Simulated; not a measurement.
**SbI3Cl8: a short molecular-dynamics run**

A trajectory of SbI3Cl8, a distorted structure with 12 atoms that was not relaxed first: 60 steps of 1 fs under a Langevin thermostat at 900 K.

All numbers below are computed with an electronic-structure code (DFT PBEsol, plane waves, PAW, scalar-relativistic, no spin polarisation).

### 1 The structure to begin with

The cell holds 12 atoms (Cl8I3Sb): a = 6.990 Å, b = 6.995 Å, c = 7.739 Å, α = 86.96°, β = 83.37°, γ = 81.95°.

Coordinates:

```xyz
12
Lattice="6.9898 -0.0236 -0.0295 1.0034 6.9217 0.0906 0.9263 0.1799 7.6816" Properties=species:S:1:pos:R:3 pbc="T T T"
Cl    4.5362    1.9901    7.0683
Cl    4.0050    5.0212    0.6379
Cl    6.5363    1.5316    3.7472
Cl    2.3382    5.6008    4.0250
Cl    6.1218    4.8194    3.5473
Cl    3.0418    2.0535    4.1052
Sb    7.8943    3.5477    4.1117
I     7.8114    0.1582    7.6319
I     5.0923    1.6409    1.2154
I     3.7620    5.7322    6.4519
Cl    1.5536    3.2951    1.5595
Cl    7.4405    4.0888    6.3172
```

### 2 The run

Input file input.yaml:

```yaml
crystal:
  lattice:
    - [6.989769, -0.023611, -0.029463]
    - [1.003418, 6.921706, 0.090596]
    - [0.926314, 0.179864, 7.681586]
  atoms:
    - { symbol: Cl, position: [0.489113, 0.26531, 0.918911] }
    - { symbol: Cl, position: [0.458793, 0.725012, 0.076246] }
    - { symbol: Cl, position: [0.840021, 0.211441, 0.48855] }
    - { symbol: Cl, position: [0.15194, 0.796296, 0.515166] }
    - { symbol: Cl, position: [0.716736, 0.686852, 0.456439] }
    - { symbol: Cl, position: [0.323872, 0.283943, 0.53231] }
    - { symbol: Sb, position: [0.986688, 0.502064, 0.533133] }
    - { symbol: I, position: [0.985341, 0.000294, 0.997312] }
    - { symbol: I, position: [0.673816, 0.235264, 0.158035] }
    - { symbol: I, position: [0.31207, 0.80761, 0.831591] }
    - { symbol: Cl, position: [0.128372, 0.471346, 0.197953] }
    - { symbol: Cl, position: [0.873779, 0.57242, 0.818977] }
kpoints:
  mp_grid: { grid: [2, 2, 2] }
magnetization:
  spin_polarized: false
scf:
  occupations: { method: fermi_dirac, width: 0.05 }
hamiltonian:
  pseudopotentials: { kind: paw }
  xc: pbesol
basis:
  ecutwfc: 420
md:
  timestep: 1.0
  n_steps: 60
  ensemble: nvt_langevin
  temperature: 900.0
  initial_velocities: maxwell_boltzmann
  seed: 673849
```

On the command line:

```console
$ dft run input.yaml --threads 2 --pin off --max-ram 2560MiB --backend cpu --events-out ev --progress --plain --runs-dir out
```

The log of the run:

```text
Warning: md: disabling space-group detection — thermal motion breaks the input geometry's symmetry, so no spatial operation reduces the k-mesh or symmetrises the density; time reversal is kept, so that k and −k are solved as one point where they differ and the mesh holds both, and exact exchange and, on two spinor components, a DFT+U term hold to it where the run has them: on two components no moment then forms, and a state that bears one, which a typed moment (crystal.atoms[].spin; refused beside efield: under a hybrid functional) reaches, can lie lower, under hf by electronvolts; crystal.symmetry.detect: false (a key that needs symmetry detection or time reversal refuses this as the deck is read) with time_reversal: false beside it drops time reversal too
Warning: RAYON_NUM_THREADS=2 ignored (pool sized by the plan → 2); use --threads N
Engine: dft, aarch64-unknown-linux-gnu
Pseudopotentials: kind: paw
Pseudopotential: Cl, paw, valence charge 7, recommended cutoff 420 eV (normal), Cl.paw
Pseudopotential: Sb, paw, valence charge 15, recommended cutoff 420 eV (normal), Sb.paw
Pseudopotential: I, paw, valence charge 17, recommended cutoff 420 eV (normal), I.paw
Functional definition: PBEsol
  exchange = pbesol_x
  correlation = pbesol_c
Crystal: 12 atoms, lattice volume = 371.893 Å³
Basis set: ecut = 420 eV, 7271 PW (Γ), exchange–correlation on 96×96×108 points (8 copies of the dense FFT grid, shifted against one another)
Bands: 74, of which v1, the nominal top of the filled ones, is band 61 counted from 1 (60 counted from 0)
Symmetry: 1 space group operations
k-points: 8
Non-local potential: Cl, projectors of the file, l = 0: 2, l = 1: 2, l = 2: 2
Non-local potential: Sb, projectors of the file, l = 0: 2, l = 1: 2, l = 2: 2, l = 3: 2
Non-local potential: I, projectors of the file, l = 0: 2, l = 1: 2, l = 2: 2, l = 3: 2
PAW form: soft (Blöchl's): semilocal exchange-correlation on the pseudo side does not see the compensation charge
PAW frozen core: Cl, regenerated for the run's functional, and the local potential with it (the file was generated under x = pbe(κ = 0.804, μ = 0.2195149727645171), c = pbe(β = 0.06672455060314922))
PAW frozen core: Sb, regenerated for the run's functional, and the local potential with it (the file was generated under x = pbe(κ = 0.804, μ = 0.2195149727645171), c = pbe(β = 0.06672455060314922))
PAW frozen core: I, regenerated for the run's functional, and the local potential with it (the file was generated under x = pbe(κ = 0.804, μ = 0.2195149727645171), c = pbe(β = 0.06672455060314922))
PAW one-centre angular grid: Cl, 110 points (default); XC on 64 Gauss nodes
PAW one-centre angular grid: Sb, 590 points (default); XC on 64 Gauss nodes
PAW one-centre angular grid: I, 590 points (default); XC on 64 Gauss nodes
Initial density: superposition of atomic densities (neutral atoms: chi_scale 0, normalization atom), corrected by the library's trained network
Initial wavefunctions: pseudopotential atomic-orbital guess
Functional: x = pbesol(κ = 0.804, μ = 0.12345679012345678), c = pbesol(β = 0.046)
SCF iter   1: F=—  HF=-37194.839383 eV  |F-HF|=—  |Δ(HF+E_count)|=         —  Δρ=3.85e-3  dr2=8.00e-2  ethr=1.77e-3  ⟨swp⟩=9.1  Hψ=3007  notcnv=0  defer=28
preconditioner: auto → Resta (q_TF=auto, 2.266 Å⁻¹)  ε∞=3.7  [insulator: Δε(μ)=0.636 eV  Ē_g=10.672 eV  σ=0.050 eV  W_gap=1.00  n_scr=74 (ndim 8)  ℏωp=17.4 eV  f_vac=0.118  D(μ)=0.03/eV (n_scr^D=0)  ε∞_Penn≈3.7]
SCF iter   2: F=—  HF=-37194.818671 eV  |F-HF|=—  |Δ(HF+E_count)|=   2.07e-2  Δρ=1.53e-3  dr2=1.02e-2  ethr=6.56e-5  ⟨swp⟩=2.0  Hψ=1105  notcnv=0  defer=47
SCF iter   3: F=—  HF=-37194.817190 eV  |F-HF|=—  |Δ(HF+E_count)|=   1.48e-3  Δρ=5.00e-4  dr2=1.04e-3  ethr=8.33e-6  ⟨swp⟩=2.1  Hψ=874  notcnv=0  defer=47
SCF iter   4: F=—  HF=-37194.817385 eV  |F-HF|=—  |Δ(HF+E_count)|=   1.95e-4  Δρ=1.81e-4  dr2=1.88e-4  ethr=8.53e-7  ⟨swp⟩=2.4  Hψ=833  notcnv=0  defer=47
SCF iter   5: F=—  HF=-37194.817472 eV  |F-HF|=—  |Δ(HF+E_count)|=   8.69e-5  Δρ=6.98e-5  dr2=3.14e-5  ethr=1.54e-7  ⟨swp⟩=2.0  Hψ=732  notcnv=0  defer=47
SCF iter   6: F=—  HF=-37194.817478 eV  |F-HF|=—  |Δ(HF+E_count)|=   6.68e-6  Δρ=2.58e-5  dr2=4.07e-6  ethr=2.57e-8  ⟨swp⟩=2.0  Hψ=825  notcnv=0  defer=47
SCF iter   7: F=—  HF=-37194.817761 eV  |F-HF|=—  |Δ(HF+E_count)|=   2.82e-4  Δρ=1.25e-5  dr2=9.95e-7  ethr=3.34e-9  ⟨swp⟩=2.0  Hψ=851  notcnv=0  defer=47
SCF iter   8: F=—  HF=-37194.817761 eV  |F-HF|=—  |Δ(HF+E_count)|=   4.68e-7  Δρ=3.53e-6  dr2=8.77e-8  ethr=8.16e-10  ⟨swp⟩=2.0  Hψ=880  notcnv=0  defer=47
SCF iter   9: F=—  HF=-37194.817761 eV  |F-HF|=—  |Δ(HF+E_count)|=   1.57e-7  Δρ=1.47e-6  dr2=1.51e-8  ethr=7.19e-11  ⟨swp⟩=2.0  Hψ=858  notcnv=0  defer=47
SCF iter  10: F=-37194.817761 eV  HF=-37194.817761 eV  |F-HF|=1.78e-9  |Δ(HF+E_count)|=   1.11e-8  Δρ=5.46e-7  dr2=2.11e-9  ethr=9.84e-12  ⟨swp⟩=4.4  Hψ=1972  notcnv=0
SCF 1 converged in 10 iterations: F = -37194.817761 eV  dr2 = 2.11e-9
md step     0: t =     0.00 fs  T =   825.0 K  F+E_penalty+E_count = -37194.81776150 eV  E_kin = 1.279674 eV  (10 SCF iters)
Initial density: handed on by an earlier stage of this run
Initial wavefunctions: those handed on with the density
iter 1 solved again at ethr=9.42e-7 eV; its pass at ethr=3.10e-3 eV (dr2=1.15e-3 eV) is discarded
SCF iter   1: F=—  HF=-37194.818612 eV  |F-HF|=—  |Δ(HF+E_count)|=         —  Δρ=5.76e-4  dr2=9.89e-4  ethr=9.42e-7  ⟨swp⟩=4.0  Hψ=3020  notcnv=0
preconditioner: auto → Resta (q_TF=auto, 2.266 Å⁻¹)  ε∞=3.7  [insulator: Δε(μ)=0.541 eV  Ē_g=10.697 eV  σ=0.050 eV  W_gap=0.99  n_scr=74 (ndim 8)  ℏωp=17.4 eV  f_vac=0.113  D(μ)=0.08/eV (n_scr^D=0)  ε∞_Penn≈3.7]
SCF iter   2: F=—  HF=-37194.818356 eV  |F-HF|=—  |Δ(HF+E_count)|=   2.57e-4  Δρ=2.65e-4  dr2=1.61e-4  ethr=8.11e-7  ⟨swp⟩=2.5  Hψ=895  notcnv=0
SCF iter   3: F=—  HF=-37194.818317 eV  |F-HF|=—  |Δ(HF+E_count)|=   3.89e-5  Δρ=7.17e-5  dr2=2.38e-5  ethr=1.32e-7  ⟨swp⟩=2.4  Hψ=977  notcnv=0
SCF iter   4: F=—  HF=-37194.818320 eV  |F-HF|=—  |Δ(HF+E_count)|=   3.61e-6  Δρ=2.23e-5  dr2=2.80e-6  ethr=1.95e-8  ⟨swp⟩=2.2  Hψ=765  notcnv=0
SCF iter   5: F=—  HF=-37194.818594 eV  |F-HF|=—  |Δ(HF+E_count)|=   2.74e-4  Δρ=9.58e-6  dr2=5.30e-7  ethr=2.29e-9  ⟨swp⟩=2.0  Hψ=871  notcnv=0
SCF iter   6: F=—  HF=-37194.818594 eV  |F-HF|=—  |Δ(HF+E_count)|=   1.13e-7  Δρ=3.38e-6  dr2=6.51e-8  ethr=4.35e-10  ⟨swp⟩=2.0  Hψ=872  notcnv=0
SCF iter   7: F=-37194.818594 eV  HF=-37194.818594 eV  |F-HF|=3.11e-9  |Δ(HF+E_count)|=   4.13e-8  Δρ=1.20e-6  dr2=8.10e-9  ethr=9.84e-12  ⟨swp⟩=5.0  Hψ=2218  notcnv=0
SCF 2 converged in 7 iterations: F = -37194.818594 eV  dr2 = 8.10e-9
md step     1: t =     1.00 fs  T =   837.9 K  F+E_penalty+E_count = -37194.81859442 eV  E_kin = 1.299727 eV  (7 SCF iters)
iter 1 solved again at ethr=9.83e-7 eV; its pass at ethr=3.10e-3 eV (dr2=1.20e-3 eV) is discarded
SCF iter   1: F=—  HF=-37194.820177 eV  |F-HF|=—  |Δ(HF+E_count)|=         —  Δρ=5.86e-4  dr2=1.06e-3  ethr=9.83e-7  ⟨swp⟩=3.2  Hψ=2901  notcnv=0
preconditioner: auto → Resta (q_TF=auto, 2.266 Å⁻¹)  ε∞=3.7  [insulator: Δε(μ)=0.535 eV  Ē_g=10.687 eV  σ=0.050 eV  W_gap=0.99  n_scr=74 (ndim 8)  ℏωp=17.4 eV  f_vac=0.112  D(μ)=0.09/eV (n_scr^D=0)  ε∞_Penn≈3.7]
SCF iter   2: F=—  HF=-37194.819896 eV  |F-HF|=—  |Δ(HF+E_count)|=   2.81e-4  Δρ=2.67e-4  dr2=1.68e-4  ethr=8.67e-7  ⟨swp⟩=2.5  Hψ=831  notcnv=0
SCF iter   3: F=—  HF=-37194.819852 eV  |F-HF|=—  |Δ(HF+E_count)|=   4.36e-5  Δρ=7.39e-5  dr2=2.53e-5  ethr=1.38e-7  ⟨swp⟩=2.5  Hψ=987  notcnv=0
```

### 3 The output, continued

Output, continued:

```text
SCF iter   4: F=—  HF=-37194.819844 eV  |F-HF|=—  |Δ(HF+E_count)|=   8.57e-6  Δρ=2.30e-5  dr2=3.11e-6  ethr=2.07e-8  ⟨swp⟩=2.4  Hψ=807  notcnv=0
SCF iter   5: F=—  HF=-37194.820130 eV  |F-HF|=—  |Δ(HF+E_count)|=   2.86e-4  Δρ=1.00e-5  dr2=5.84e-7  ethr=2.55e-9  ⟨swp⟩=2.0  Hψ=871  notcnv=0
SCF iter   6: F=—  HF=-37194.820130 eV  |F-HF|=—  |Δ(HF+E_count)|=   1.24e-7  Δρ=3.55e-6  dr2=7.15e-8  ethr=4.79e-10  ⟨swp⟩=2.1  Hψ=839  notcnv=0
SCF iter   7: F=-37194.820130 eV  HF=-37194.820130 eV  |F-HF|=2.90e-9  |Δ(HF+E_count)|=   4.57e-8  Δρ=1.28e-6  dr2=9.45e-9  ethr=9.84e-12  ⟨swp⟩=5.0  Hψ=2222  notcnv=0
SCF 3 converged in 7 iterations: F = -37194.820130 eV  dr2 = 9.45e-9
md step     2: t =     2.00 fs  T =   816.5 K  F+E_penalty+E_count = -37194.82013028 eV  E_kin = 1.266496 eV  (7 SCF iters)
[... from here on, the SCF cycles and remarks between the steps are left out ...]
md step     3: t =     3.00 fs  T =   820.6 K  F+E_penalty+E_count = -37194.82238245 eV  E_kin = 1.272903 eV  (7 SCF iters)
md step     4: t =     4.00 fs  T =   818.8 K  F+E_penalty+E_count = -37194.82488658 eV  E_kin = 1.270122 eV  (7 SCF iters)
md step     5: t =     5.00 fs  T =   853.7 K  F+E_penalty+E_count = -37194.82930646 eV  E_kin = 1.324209 eV  (5 SCF iters)
md step     6: t =     6.00 fs  T =   849.1 K  F+E_penalty+E_count = -37194.83636827 eV  E_kin = 1.317115 eV  (5 SCF iters)
md step     7: t =     7.00 fs  T =   979.9 K  F+E_penalty+E_count = -37194.84717324 eV  E_kin = 1.519886 eV  (4 SCF iters)
md step     8: t =     8.00 fs  T =  1070.9 K  F+E_penalty+E_count = -37194.85975027 eV  E_kin = 1.661165 eV  (5 SCF iters)
md step     9: t =     9.00 fs  T =  1021.8 K  F+E_penalty+E_count = -37194.87026633 eV  E_kin = 1.584935 eV  (4 SCF iters)
md step    10: t =    10.00 fs  T =  1032.5 K  F+E_penalty+E_count = -37194.87813410 eV  E_kin = 1.601515 eV  (7 SCF iters)
md step    11: t =    11.00 fs  T =   958.9 K  F+E_penalty+E_count = -37194.88412698 eV  E_kin = 1.487398 eV  (4 SCF iters)
md step    12: t =    12.00 fs  T =   974.9 K  F+E_penalty+E_count = -37194.89102792 eV  E_kin = 1.512180 eV  (5 SCF iters)
md step    13: t =    13.00 fs  T =   985.7 K  F+E_penalty+E_count = -37194.89956046 eV  E_kin = 1.528933 eV  (4 SCF iters)
md step    14: t =    14.00 fs  T =   875.6 K  F+E_penalty+E_count = -37194.90717380 eV  E_kin = 1.358085 eV  (4 SCF iters)
md step    15: t =    15.00 fs  T =   914.0 K  F+E_penalty+E_count = -37194.91280281 eV  E_kin = 1.417767 eV  (5 SCF iters)
md step    16: t =    16.00 fs  T =   908.1 K  F+E_penalty+E_count = -37194.91825822 eV  E_kin = 1.408606 eV  (4 SCF iters)
md step    17: t =    17.00 fs  T =   954.8 K  F+E_penalty+E_count = -37194.92564638 eV  E_kin = 1.481003 eV  (4 SCF iters)
md step    18: t =    18.00 fs  T =   961.9 K  F+E_penalty+E_count = -37194.93219535 eV  E_kin = 1.492075 eV  (4 SCF iters)
md step    19: t =    19.00 fs  T =   984.1 K  F+E_penalty+E_count = -37194.93691273 eV  E_kin = 1.526516 eV  (5 SCF iters)
md step    20: t =    20.00 fs  T =  1000.0 K  F+E_penalty+E_count = -37194.94285689 eV  E_kin = 1.551112 eV  (8 SCF iters)
md step    21: t =    21.00 fs  T =   981.5 K  F+E_penalty+E_count = -37194.94864982 eV  E_kin = 1.522448 eV  (5 SCF iters)
md step    22: t =    22.00 fs  T =   900.9 K  F+E_penalty+E_count = -37194.95434736 eV  E_kin = 1.397329 eV  (4 SCF iters)
md step    23: t =    23.00 fs  T =   941.2 K  F+E_penalty+E_count = -37194.96108762 eV  E_kin = 1.459928 eV  (5 SCF iters)
md step    24: t =    24.00 fs  T =   916.2 K  F+E_penalty+E_count = -37194.96668398 eV  E_kin = 1.421171 eV  (5 SCF iters)
md step    25: t =    25.00 fs  T =   898.7 K  F+E_penalty+E_count = -37194.97046128 eV  E_kin = 1.394032 eV  (4 SCF iters)
md step    26: t =    26.00 fs  T =   868.3 K  F+E_penalty+E_count = -37194.97273062 eV  E_kin = 1.346847 eV  (4 SCF iters)
md step    27: t =    27.00 fs  T =   828.1 K  F+E_penalty+E_count = -37194.97209154 eV  E_kin = 1.284515 eV  (4 SCF iters)
md step    28: t =    28.00 fs  T =   853.9 K  F+E_penalty+E_count = -37194.97020322 eV  E_kin = 1.324500 eV  (5 SCF iters)
md step    29: t =    29.00 fs  T =   879.4 K  F+E_penalty+E_count = -37194.96823127 eV  E_kin = 1.364015 eV  (4 SCF iters)
md step    30: t =    30.00 fs  T =   861.8 K  F+E_penalty+E_count = -37194.96521953 eV  E_kin = 1.336819 eV  (7 SCF iters)
md step    31: t =    31.00 fs  T =   845.9 K  F+E_penalty+E_count = -37194.95986359 eV  E_kin = 1.312062 eV  (4 SCF iters)
md step    32: t =    32.00 fs  T =   848.1 K  F+E_penalty+E_count = -37194.95311712 eV  E_kin = 1.315480 eV  (5 SCF iters)
md step    33: t =    33.00 fs  T =   826.4 K  F+E_penalty+E_count = -37194.94662504 eV  E_kin = 1.281771 eV  (5 SCF iters)
md step    34: t =    34.00 fs  T =   779.1 K  F+E_penalty+E_count = -37194.94004809 eV  E_kin = 1.208549 eV  (4 SCF iters)
md step    35: t =    35.00 fs  T =   820.0 K  F+E_penalty+E_count = -37194.93459388 eV  E_kin = 1.271880 eV  (4 SCF iters)
md step    36: t =    36.00 fs  T =   791.3 K  F+E_penalty+E_count = -37194.93098927 eV  E_kin = 1.227415 eV  (5 SCF iters)
md step    37: t =    37.00 fs  T =   791.9 K  F+E_penalty+E_count = -37194.92916119 eV  E_kin = 1.228265 eV  (5 SCF iters)
md step    38: t =    38.00 fs  T =   794.8 K  F+E_penalty+E_count = -37194.92833774 eV  E_kin = 1.232809 eV  (5 SCF iters)
md step    39: t =    39.00 fs  T =   884.8 K  F+E_penalty+E_count = -37194.92749806 eV  E_kin = 1.372361 eV  (5 SCF iters)
md step    40: t =    40.00 fs  T =   943.3 K  F+E_penalty+E_count = -37194.92634811 eV  E_kin = 1.463234 eV  (8 SCF iters)
md step    41: t =    41.00 fs  T =  1002.2 K  F+E_penalty+E_count = -37194.92447150 eV  E_kin = 1.554459 eV  (5 SCF iters)
md step    42: t =    42.00 fs  T =  1000.9 K  F+E_penalty+E_count = -37194.92282570 eV  E_kin = 1.552478 eV  (5 SCF iters)
md step    43: t =    43.00 fs  T =   994.0 K  F+E_penalty+E_count = -37194.92115597 eV  E_kin = 1.541796 eV  (4 SCF iters)
md step    44: t =    44.00 fs  T =   925.9 K  F+E_penalty+E_count = -37194.91948900 eV  E_kin = 1.436190 eV  (5 SCF iters)
md step    45: t =    45.00 fs  T =   907.6 K  F+E_penalty+E_count = -37194.91890911 eV  E_kin = 1.407726 eV  (5 SCF iters)
md step    46: t =    46.00 fs  T =   955.4 K  F+E_penalty+E_count = -37194.91932500 eV  E_kin = 1.481986 eV  (5 SCF iters)
md step    47: t =    47.00 fs  T =   968.4 K  F+E_penalty+E_count = -37194.91973857 eV  E_kin = 1.502160 eV  (5 SCF iters)
md step    48: t =    48.00 fs  T =   941.6 K  F+E_penalty+E_count = -37194.92002179 eV  E_kin = 1.460544 eV  (5 SCF iters)
md step    49: t =    49.00 fs  T =   989.9 K  F+E_penalty+E_count = -37194.92030580 eV  E_kin = 1.535505 eV  (5 SCF iters)
md step    50: t =    50.00 fs  T =   977.1 K  F+E_penalty+E_count = -37194.92104870 eV  E_kin = 1.515578 eV  (8 SCF iters)
md step    51: t =    51.00 fs  T =  1047.1 K  F+E_penalty+E_count = -37194.92442727 eV  E_kin = 1.624237 eV  (5 SCF iters)
md step    52: t =    52.00 fs  T =  1121.6 K  F+E_penalty+E_count = -37194.93009855 eV  E_kin = 1.739738 eV  (4 SCF iters)
md step    53: t =    53.00 fs  T =  1141.9 K  F+E_penalty+E_count = -37194.93633283 eV  E_kin = 1.771217 eV  (4 SCF iters)
md step    54: t =    54.00 fs  T =  1105.7 K  F+E_penalty+E_count = -37194.94375970 eV  E_kin = 1.715091 eV  (5 SCF iters)
md step    55: t =    55.00 fs  T =  1124.0 K  F+E_penalty+E_count = -37194.95169011 eV  E_kin = 1.743517 eV  (4 SCF iters)
md step    56: t =    56.00 fs  T =  1080.7 K  F+E_penalty+E_count = -37194.96127825 eV  E_kin = 1.676291 eV  (5 SCF iters)
md step    57: t =    57.00 fs  T =  1052.9 K  F+E_penalty+E_count = -37194.97372980 eV  E_kin = 1.633118 eV  (4 SCF iters)
md step    58: t =    58.00 fs  T =  1046.7 K  F+E_penalty+E_count = -37194.98540158 eV  E_kin = 1.623522 eV  (4 SCF iters)
md step    59: t =    59.00 fs  T =   992.3 K  F+E_penalty+E_count = -37194.99629802 eV  E_kin = 1.539139 eV  (4 SCF iters)
iter 1 solved again at ethr=9.55e-7 eV; its pass at ethr=3.10e-3 eV (dr2=1.16e-3 eV) is discarded
SCF iter   1: F=—  HF=-37195.009009 eV  |F-HF|=—  |Δ(HF+E_count)|=         —  Δρ=6.07e-4  dr2=1.03e-3  ethr=9.55e-7  ⟨swp⟩=3.5  Hψ=3265  notcnv=0
preconditioner: auto → Resta (q_TF=auto, 2.266 Å⁻¹)  ε∞=3.7  [insulator: Δε(μ)=0.465 eV  Ē_g=10.595 eV  σ=0.050 eV  W_gap=0.98  n_scr=74 (ndim 8)  ℏωp=17.4 eV  f_vac=0.104  D(μ)=0.24/eV (n_scr^D=0)  ε∞_Penn≈3.7]
SCF iter   2: F=—  HF=-37195.008754 eV  |F-HF|=—  |Δ(HF+E_count)|=   2.55e-4  Δρ=2.72e-4  dr2=1.42e-4  ethr=8.44e-7  ⟨swp⟩=2.4  Hψ=963  notcnv=0
SCF iter   3: F=—  HF=-37195.008724 eV  |F-HF|=—  |Δ(HF+E_count)|=   3.02e-5  Δρ=7.66e-5  dr2=2.16e-5  ethr=1.16e-7  ⟨swp⟩=2.5  Hψ=913  notcnv=0
SCF iter   4: F=—  HF=-37195.008732 eV  |F-HF|=—  |Δ(HF+E_count)|=   7.57e-6  Δρ=2.13e-5  dr2=2.53e-6  ethr=1.77e-8  ⟨swp⟩=2.4  Hψ=794  notcnv=0
SCF iter   5: F=—  HF=-37195.009012 eV  |F-HF|=—  |Δ(HF+E_count)|=   2.81e-4  Δρ=8.93e-6  dr2=4.68e-7  ethr=2.07e-9  ⟨swp⟩=2.0  Hψ=852  notcnv=0
SCF iter   6: F=—  HF=-37195.009012 eV  |F-HF|=—  |Δ(HF+E_count)|=   1.19e-7  Δρ=3.44e-6  dr2=7.39e-8  ethr=3.84e-10  ⟨swp⟩=2.0  Hψ=925  notcnv=0
SCF iter   7: F=-37195.009012 eV  HF=-37195.009012 eV  |F-HF|=4.61e-9  |Δ(HF+E_count)|=   4.75e-8  Δρ=1.11e-6  dr2=7.92e-9  ethr=9.84e-12  ⟨swp⟩=5.0  Hψ=2183  notcnv=0
SCF 61 converged in 7 iterations: F = -37195.009012 eV  dr2 = 7.92e-9
md step    60: t =    60.00 fs  T =   938.1 K  F+E_penalty+E_count = -37195.00901225 eV  E_kin = 1.455035 eV  (7 SCF iters)
SCF converged after 7 iterations
Free energy (F): -37195.009012 eV
Harris-Foulkes:  -37195.009012 eV  (|F-HF|=4.61e-9)
Internal energy: -37195.005159 eV  (E = F + TS)
E sigma→0 (E₀):  -37195.007086 eV
Entropy (-TS):   -0.003853 eV (-0.321 meV/atom)
Fermi energy:    3.405151 eV
--- Per-component energies (eV) ---
  E_band       = -1733.629346
  E_kinetic    = 2055.846147
  E_local      = -11408.225700  (includes V_loc(G=0)·N_el)
  E_nonlocal   = 328.261508
  E_hartree    = 5224.805057
  E_xc         = -1361.076373
  E_vxc        = -1444.957863  (∫ρ·V_xc dr)
  E_paw        = -23838.103057  (= ΣΔE_a)
  E_vpaw       = -1714.164030  (= ΣTr[D̂ρ^β])
  E_aug_tail   = 0.000804  (compensation charges beyond the density's cutoff)
  E_ewald      = -8198.709286
  E_core_change = 2.195740  (= ΣΔE_core)
  E_smearing   = -0.003853  (= −TS)
  E_closure    = 0.000000  (closes the sum)
  Σ components = -37195.009012   (vs F -37195.009012, Δ=0.00e0)
--- Forces (eV/Å), atoms counted from 1 ---
  atom   1  Cl     0.20776722    -0.01206419     0.31289702
  atom   2  Cl     0.90971023    -0.00976281     1.13947357
  atom   3  Cl     0.42986682     0.13711174    -0.10197813
  atom   4  Cl    -0.17149855     0.06059818    -0.33025290
  atom   5  Cl     0.88085119     0.15111968     0.19985814
  atom   6  Cl     0.18127769    -0.06351817     0.30562498
  atom   7  Sb    -0.99037107    -0.02958650     1.45621288
  atom   8  I      0.36447650     0.02812675    -0.36711357
  atom   9  I     -0.32141359     0.45895433     0.51582349
  atom  10  I     -0.20153365     0.08566993    -0.82434329
  atom  11  Cl    -0.01425126     0.10408489    -1.06254765
  atom  12  Cl    -1.27484904    -0.91071982    -1.24366033
  max |Σ_I F_I| component: 3.25e-5 eV/Å
--- MD trajectory: 60 steps, t = 0.0 → 60.0 fs ---
  final state: T = 938.1 K   F+E_penalty+E_count = -37195.00901225 eV   E_kin = 1.455035 eV
```

It took 4.5 min on 2 threads of Arm Neoverse V1, shared host; peak memory 0.87 GiB.

(Part 1 of 2 ends here.)
